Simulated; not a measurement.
The cell is an ordered 8-atom cell of AlGaN2 on the wurtzite lattice (Pmn2_1); cell and atoms were relaxed with r2SCAN. The symmetry is Pmn2_1 (No. 31, orthorhombic); conventional cell a = 3.144 Å, b = 5.445 Å, c = 5.087 Å, 10.89 Å³ an atom. Al is surrounded by 4 N at 1.88–1.90 Å; Ga is surrounded by 4 N at 1.94–1.96 Å; N is surrounded by 3 Al at 1.90 Å and 1 Ga at 1.96 Å; N is surrounded by 1 Al at 1.88 Å and 3 Ga at 1.94–1.95 Å.

```cif
data_structure
_symmetry_space_group_name_H-M 'P 1'
_symmetry_Int_Tables_number 1
_cell_length_a 3.1435
_cell_length_b 5.4454
_cell_length_c 5.0874
_cell_angle_alpha 90.000
_cell_angle_beta 90.000
_cell_angle_gamma 90.000
_cell_volume 87.09
loop_
_atom_site_label
_atom_site_type_symbol
_atom_site_fract_x
_atom_site_fract_y
_atom_site_fract_z
_atom_site_occupancy
Al1 Al 0.00000 0.08117 0.00229 1
Ga1 Ga 0.50000 0.58572 0.00140 1
Al2 Al 0.50000 0.91883 0.50229 1
Ga2 Ga 0.00000 0.41428 0.50140 1
N1 N 0.00000 0.07505 0.62802 1
N2 N 0.50000 0.59075 0.61829 1
N3 N 0.50000 0.92495 0.12802 1
N4 N 0.00000 0.40925 0.11829 1
```

4 runs of a plane-wave code on this cell differ in the functional (and in the settings that go with it). Levels are in eV from each run's valence top; v1 is the last filled band, c1 the first empty one.

Run A, mean stress 0.0 GPa (compression positive):

| point | v4 | v3 | v2 | v1 | c1 | c2 |
| --- | --- | --- | --- | --- | --- | --- |
| Γ | -0.97 | -0.17 | -0.11 | 0.00 | 3.45 | 5.62 |
| X | -2.09 | -2.09 | -1.71 | -1.71 | 6.26 | 6.26 |
| S | -2.10 | -2.10 | -0.88 | -0.88 | 5.76 | 5.76 |
| Y | -0.83 | -0.80 | -0.46 | -0.19 | 5.51 | 6.01 |
| Z | -0.59 | -0.59 | -0.52 | -0.52 | 5.26 | 5.26 |
| U | -1.54 | -1.54 | -1.19 | -1.19 | 6.73 | 6.73 |

Run B, mean stress +5.5 GPa (compression positive):

| point | v4 | v3 | v2 | v1 | c1 | c2 |
| --- | --- | --- | --- | --- | --- | --- |
| Γ | -0.94 | -0.16 | -0.11 | 0.00 | 2.95 | 5.02 |
| X | -2.05 | -2.05 | -1.66 | -1.66 | 5.72 | 5.72 |
| S | -2.08 | -2.08 | -0.85 | -0.85 | 5.17 | 5.17 |
| Y | -0.79 | -0.75 | -0.46 | -0.19 | 4.97 | 5.41 |
| Z | -0.57 | -0.57 | -0.50 | -0.50 | 4.71 | 4.71 |
| U | -1.49 | -1.49 | -1.17 | -1.17 | 6.16 | 6.16 |

Run C, mean stress -0.3 GPa (compression positive):

| point | v4 | v3 | v2 | v1 | c1 | c2 |
| --- | --- | --- | --- | --- | --- | --- |
| Γ | -1.03 | -0.18 | -0.12 | 0.00 | 4.26 | 6.45 |
| X | -2.20 | -2.20 | -1.82 | -1.82 | 6.98 | 6.98 |
| S | -2.21 | -2.21 | -0.93 | -0.93 | 6.51 | 6.51 |
| Y | -0.87 | -0.85 | -0.48 | -0.19 | 6.42 | 6.77 |
| Z | -0.62 | -0.62 | -0.55 | -0.55 | 6.05 | 6.05 |
| U | -1.64 | -1.64 | -1.24 | -1.24 | 7.54 | 7.54 |

Run D, mean stress -0.5 GPa (compression positive):

| point | v4 | v3 | v2 | v1 | c1 | c2 |
| --- | --- | --- | --- | --- | --- | --- |
| Γ | -1.04 | -0.18 | -0.12 | 0.00 | 4.97 | 7.19 |
| X | -2.22 | -2.22 | -1.84 | -1.84 | 7.72 | 7.72 |
| S | -2.23 | -2.23 | -0.94 | -0.94 | 7.24 | 7.24 |
| Y | -0.89 | -0.86 | -0.49 | -0.20 | 7.17 | 7.51 |
| Z | -0.63 | -0.63 | -0.56 | -0.56 | 6.79 | 6.79 |
| U | -1.65 | -1.65 | -1.25 | -1.25 | 8.29 | 8.29 |

Q: Match the runs to PBE, r2SCAN, HSE06, PBE0.

A: A is r2SCAN, B is PBE, C is HSE06, D is PBE0. In order of the gap: PBE 2.95, r2SCAN 3.45, HSE06 4.26, PBE0 4.97 eV. The stress vanishes for r2SCAN, which relaxed the cell.

The cell comes from a prototype generator: it can be a known phase or a hypothetical one. Spin polarisation is off.

The program warns that its thresholds are loose for a hybrid's stress.

The meshes of the hybrids are coarse, so their gaps aren't converged to the digits shown.

Wall time of the runs with 8 atoms in the input: PBE band structure, 13 s on 2 threads; r2SCAN single point, 18 s on 2 threads; r2SCAN relaxation, 38 s on 2 threads; PBE0 single point, 43 s on one NVIDIA H100 GPU, with 2 threads; PBE relaxation, 46 s on 2 threads; HSE06 single point, 2 min on one NVIDIA H100 GPU, with 2 threads. They ran on 2 threads of AMD EPYC 7R13 (Zen 3), plus one NVIDIA H100 GPU for 2 of the runs. The times give a sense of scale, and aren't a controlled comparison. The hosts were shared with other jobs. The program was a development build.
